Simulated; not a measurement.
Structure: Al3GaN4, ordered on the zincblende lattice (P-43m) with 8 atoms a cell, at its r2SCAN minimum. Space group P-43m (No. 215), cubic; a = 4.401 Å in the conventional setting, 10.66 Å³ an atom. Al is surrounded by 4 N at 1.89 Å; N is surrounded by 3 Al at 1.89 Å and 1 Ga at 1.95 Å; Ga is surrounded by 4 N at 1.95 Å.

```yaml
crystal:
  lattice:
    - [4.40124, 0.00000, 0.00000]
    - [0.00000, 4.40124, 0.00000]
    - [0.00000, 0.00000, 4.40124]
  atoms:
    - { symbol: Al, position: [0.50000, 0.00000, 0.00000] }
    - { symbol: N, position: [0.75554, 0.24446, 0.24446] }
    - { symbol: Al, position: [0.00000, 0.50000, 0.00000] }
    - { symbol: N, position: [0.24446, 0.75554, 0.24446] }
    - { symbol: Al, position: [0.00000, 0.00000, 0.50000] }
    - { symbol: N, position: [0.24446, 0.24446, 0.75554] }
    - { symbol: Ga, position: [0.50000, 0.50000, 0.50000] }
    - { symbol: N, position: [0.75554, 0.75554, 0.75554] }
```

The questions ask for values computed with a plane-wave code on this geometry. All values are calculated for a non-magnetic cell, which may be hypothetical.

Given (6×6×6 mesh): The PBE gap is indirect, 3.448 eV (M–Γ (0.80 of the way from M) to Γ), below the direct gap of 3.453 eV at Γ. Least and direct gap differ so little that the kind isn't settled.

Problem. Estimate the gap with PBE+SOC on 6×6×6.

Solution. With PBE+SOC the gap is 3.44 eV and direct, at Γ. The gap differs by -0.01 eV from PBE's.

Problem. What does r2SCAN give for the gap (6×6×6 mesh)?

Solution. r2SCAN gives an indirect gap of 4.00 eV, from M–Γ (0.78 of the way from M) to Γ; the least direct gap is 4.01 eV at Γ. Least and direct gap differ so little that the kind isn't settled. The gap differs by +0.55 eV from PBE's.

Problem. Estimate the gap with PBE0 on 4×4×4.

Solution. PBE0 gives an indirect gap of 5.359 eV, from M–Γ (0.78 of the way from M) to Γ; the least direct gap is 5.361 eV at Γ. Least and direct gap differ so little that the kind isn't settled. The gap differs by +1.91 eV from PBE's.

Only the levels marked +SOC include spin-orbit coupling.

Where an edge lies off the special points, it is a point of the mesh or the k point where a search put PBE's edge or least direct gap, reused for the other functionals, whose own edges may lie a little apart; PBE's own value is read along its path and can be a few hundredths of an eV high.

The meshes of the hybrids are coarse, so their gaps aren't converged to the digits shown.

Cost: 6 timed runs behind this (inputs of 8 atoms) took 2.6 to 35 s of wall time each (median 8.1 s), on 4 threads of Intel Xeon Platinum 8488C (Sapphire Rapids). For example: PBE band structure, 2.6 s; r2SCAN single point, 4.1 s; PBE relaxation, 7.7 s; r2SCAN relaxation, 11 s; PBE0 single point, 35 s. Launch command: `dft run input.yaml --threads 4 --pin off --max-ram 6451MiB --backend cpu --events-out ev --progress --plain --runs-dir out`. Each time covers all that its run computed. The hosts were shared, so the times are rough. The program was a development build.
